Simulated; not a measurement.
All numbers below come from an electronic-structure code, DFT PBE, scalar-relativistic, plane waves, PAW. Cutoff 420 eV, Γ-centred meshes of about 0.25 Å⁻¹ or finer for metals and 0.3 Å⁻¹ for insulators (2π included), Gaussian smearing. No spin polarisation.

Relaxed structures of LaZr2O2, with energies over the first row. Coordination counts O atoms around La and Zr (those within 1.25 times the shortest such distance or 1.15 times the sum of covalent radii).

```tsv
#	form	sites	V (Å³/atom)	coordination	ΔE (meV/atom)
1	R-3m	La 3a; Zr 6c; O 6c	16.4	La 6, Zr 3	0
2	Immm	La 2d; Zr 4j; O 4i	17.2	La 4, Zr 4	113
```

A further structure, relaxed alike:

```
La Zr O
1.0
     3.35037    0.00000    0.00000
    -1.67519    2.90151    0.00000
     0.00000    0.00000    8.43715
La Zr O
1 2 2
Cartesian
  0.0000 0.0000 0.0000
  1.6752 0.9672 5.5231
  0.0000 1.9343 2.9140
  1.6752 0.9672 1.6359
  0.0000 1.9343 6.8013
```

Task: Place it among the others.

Result: It falls between rows 1 and 2, 82 meV/atom above row 1, with space group P-3m1 (No. 164) and 16.4 Å³/atom. Counting O atoms around La and Zr, this cell and row 1 both have La 6, Zr 3. La has 6 O at 2.53 Å, 6 La at 3.35 Å and 6 Zr at 3.50 Å; Zr is surrounded by 3 O at 2.32 Å, 9 Zr at 3.25–3.35 Å and 3 La at 3.50 Å; around O lie 3 Zr at 2.32 Å and 3 La at 2.53 Å.

In R-3m, P-3m1, Immm an odd number of electrons in the primitive cell allows no gap without spin; a larger cell or a magnetic state could open one. Trial moments fell under 0.15 μB along the way in R-3m, P-3m1 and Immm; another start might hold them. With atoms moved at random, row 1 and the further cell came back. Row 2 had no clear such test and can be a saddle point.

Wall time of the runs, where recorded: PBE single point (3 runs, 5 atoms), 4.4 to 13 s each on one thread; PBE cell relaxation (3 runs, 5 atoms), 32 to 98 s each on one thread; PBE phonon run, 6.7 min on 3 threads. They ran on Intel Xeon 6975P-C (Granite Rapids). Launch command of the longest: `dft run input.yaml --threads 3 --pin off --max-ram 7680MiB --backend cpu --events-out ev --progress --plain --runs-dir out`. This isn't a like-for-like benchmark. The hosts were shared with other jobs. The program was a development build.
